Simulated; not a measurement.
All numbers below come from DFT PBE, scalar-relativistic, plane waves, PAW. All cells share a 420 eV cutoff and Γ-centred k meshes spaced at most about 0.3 Å⁻¹ (about 0.25 or finer for metals, 2π included). No spin polarisation in the final relaxations.

Each of these unrelaxed guesses is relaxed in cell and atoms within its symmetry. A guess keeps its type if space group and coordination stay and the shape of the cell changes little (axis ratios within about 15 %, angles within 6°); the volume may change.

1. Mg3CdSe4

```
Mg Cd Se
1.0
     2.02545    1.16939   13.23018
    -2.02545    1.16939   13.23018
     0.00000   -2.33879   13.23018
Mg Cd Se
3 1 4
Direct
  0.25000 0.25000 0.25000
  0.50000 0.50000 0.50000
  0.75000 0.75000 0.75000
  0.00000 0.00000 0.00000
  0.62500 0.62500 0.62500
  0.87500 0.87500 0.87500
  0.12500 0.12500 0.12500
  0.37500 0.37500 0.37500
```

2. Cd2Hg3O5

```
Cd Hg O
1.0
     1.83380    1.05874   14.97288
    -1.83380    1.05874   14.97288
     0.00000   -2.11749   14.97288
Cd Hg O
2 3 5
Direct
  0.30000 0.30000 0.30000
  0.70000 0.70000 0.70000
  0.10000 0.10000 0.10000
  0.50000 0.50000 0.50000
  0.90000 0.90000 0.90000
  0.00000 0.00000 0.00000
  0.40000 0.40000 0.40000
  0.80000 0.80000 0.80000
  0.20000 0.20000 0.20000
  0.60000 0.60000 0.60000
```

3. GaP4

```
Ga P
1.0
     4.83206    0.00000    0.00000
     0.00000    4.83206    0.00000
     0.00000    0.00000    4.31126
Ga P
1 4
Direct
  0.00000 0.00000 0.00000
  0.79355 0.50000 0.00000
  0.20645 0.50000 0.00000
  0.50000 0.79355 0.00000
  0.50000 0.20645 0.00000
```

4. HfV2N3 (collinear spin from parallel moments)

```
Hf V N
1.0
     4.12249    0.00000    0.00000
    -2.06124    3.57018    0.00000
     0.00000    0.00000    6.45475
Hf V N
1 2 3
Cartesian
  2.0612 1.1901 2.1095
  0.0000 0.0000 5.5192
  0.0000 0.0000 2.7425
  0.0000 2.3801 6.1633
  2.0612 1.1901 6.2374
  0.0000 0.0000 0.7551
```

Q: Which guesses survive the relaxation?

A: Guesses 1 and 2 keep their type.

```
guess  kept  start group  end group  V start (Å³/atom)  V end  b/a and c/a, end over start  nearest neighbours start  nearest neighbours end
    1   yes         R-3m       R-3m               23.5   21.6                   1.00, 1.00          Cd 6, Mg 6, Se 6        Cd 6, Mg 6, Se 6
    2   yes         R-3m       R-3m               17.4   14.4                   1.00, 1.01           Cd 6, Hg 6, O 6         Cd 6, Hg 6, O 6
    3    no       P4/mmm     P4/mmm               20.1   16.5                   1.00, 0.48                 Ga 8, P 3               Ga 2, P 5
    4    no         P3m1       P3m1               15.8   11.7                   1.00, 1.62       Hf 4, N 1/9/10, V 1      Hf 4, N 3/4, V 3/4
```

Neighbours count within 15 % of an atom's shortest distance; end groups are read at 0.02 Å (0.05 Å in metals).

Spin–orbit coupling, which can matter for Hf and Hg, is left out. In GaP4 P4/mmm an odd number of electrons in the primitive cell allows no gap without spin; a larger cell or a magnetic state could open one. A magnetic state wasn't ruled out in cells without spin, among them GaP4 P4/mmm. Trial moments died out on the coarse mesh in HfV2N3 P3m1; another magnetic start might hold. Cells relaxed within their symmetry can be saddle points.

In counts of neighbours, a slash parts the counts of unlike sites.

Wall times, where recorded: PBE single point (6 atoms), 91 s on one thread; PBE cell relaxation (4 runs, 5 to 10 atoms), 71 s to 19 min each on 1 to 4 threads. They ran on various Arm Neoverse and Intel Xeon processors. Launch command of the longest: `dft run input.yaml --threads 1 --pin off --max-ram 2560MiB --backend cpu --events-out ev --progress --plain --runs-dir out`. The times give a sense of scale, and aren't a controlled comparison. The hosts were shared with other jobs. The program was a development build.
